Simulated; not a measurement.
Method: DFT PBE, scalar-relativistic, plane waves, PAW. Cutoff 420 eV, Γ-centred meshes of about 0.25 Å⁻¹ or finer for metals and 0.3 Å⁻¹ for insulators (2π included), Gaussian smearing. No spin polarisation.

All energies are static (0 K, no zero-point motion).

Compare these two cells of B₃As₄, each relaxed at this level.

1.

```yaml
crystal:
  lattice:
    - [5.22724, 0.00000, 0.00000]
    - [-2.61362, 4.52692, 0.00000]
    - [0.00000, 0.00000, 5.55110]
  atoms:
    - { symbol: B, position: [0.21659, 0.78341, 0.74511] }
    - { symbol: B, position: [0.21659, 0.43317, 0.74511] }
    - { symbol: B, position: [0.56683, 0.78341, 0.74511] }
    - { symbol: As, position: [0.49987, 0.50013, 0.43615] }
    - { symbol: As, position: [0.49987, 0.99973, 0.43615] }
    - { symbol: As, position: [0.00027, 0.50013, 0.43615] }
    - { symbol: As, position: [0.00000, 0.00000, 0.91778] }
```

2.

```yaml
crystal:
  lattice:
    - [1.68056, 0.97027, 11.65573]
    - [-1.68056, 0.97027, 11.65573]
    - [0.00000, -1.94055, 11.65573]
  atoms:
    - { symbol: B, position: [0.00000, 0.00000, 0.00000] }
    - { symbol: B, position: [0.56044, 0.56044, 0.56044] }
    - { symbol: B, position: [0.43956, 0.43956, 0.43956] }
    - { symbol: As, position: [0.88237, 0.88237, 0.88237] }
    - { symbol: As, position: [0.11763, 0.11763, 0.11763] }
    - { symbol: As, position: [0.70016, 0.70016, 0.70016] }
    - { symbol: As, position: [0.29984, 0.29984, 0.29984] }
```

**Question.** Which would you expect to be lower, and how large is the difference?

**Answer.** Cell 1 is lower, by 33 meV/atom. Cell 1 has space group P3m1 (No. 156), 18.8 Å³/atom and no gap on its mesh; cell 2 has space group R-3m (No. 166), 16.3 Å³/atom and no gap. Counting As atoms around B (those within 1.25 times the shortest such distance or 1.15 times the sum of covalent radii, 1.27 where that leaves under three; a slash parts the counts of unlike sites), cell 1 has B 3 and cell 2 has B 3/6. Cell 1 holds B–B units of three or more atoms (shortest 1.83 Å) and As–As nets (shortest 2.61 Å); in cell 2 the shortest B–B distance is 3.36 Å and the shortest As–As distance is 3.04 Å. Even the lower one lies +0.48 eV/atom against the reference forms of the elements (uncorrected), so neither is stable at this level. Both come from trial cells of a structure search, whose lowest cell (Cm, 15.3 Å³/atom) lies 0.30 eV/atom below the lower of the two.

Weakly bound directions are ill-defined at this level, which has no dispersion term (P3m1, R-3m), and this can change margins and order among such cells. In P3m1, R-3m an odd number of electrons in the primitive cell allows no gap without spin; a larger cell or a magnetic state could open one. Cells relaxed within their symmetry can be saddle points. Some structure types and database cells were kept out of the candidates from the start, so a known form may be missing.

Timing: 3 of the runs behind this (PBE cell relaxation; inputs of 7 atoms) took 56 s to 4.4 min of wall time each, on one thread of Intel Xeon Platinum 8375C (Ice Lake). Launch command: `dft run input.yaml --threads 1 --pin off --max-ram 2560MiB --backend cpu --events-out ev --progress --plain --runs-dir out`. The hosts were shared with other jobs. The program was a development build.
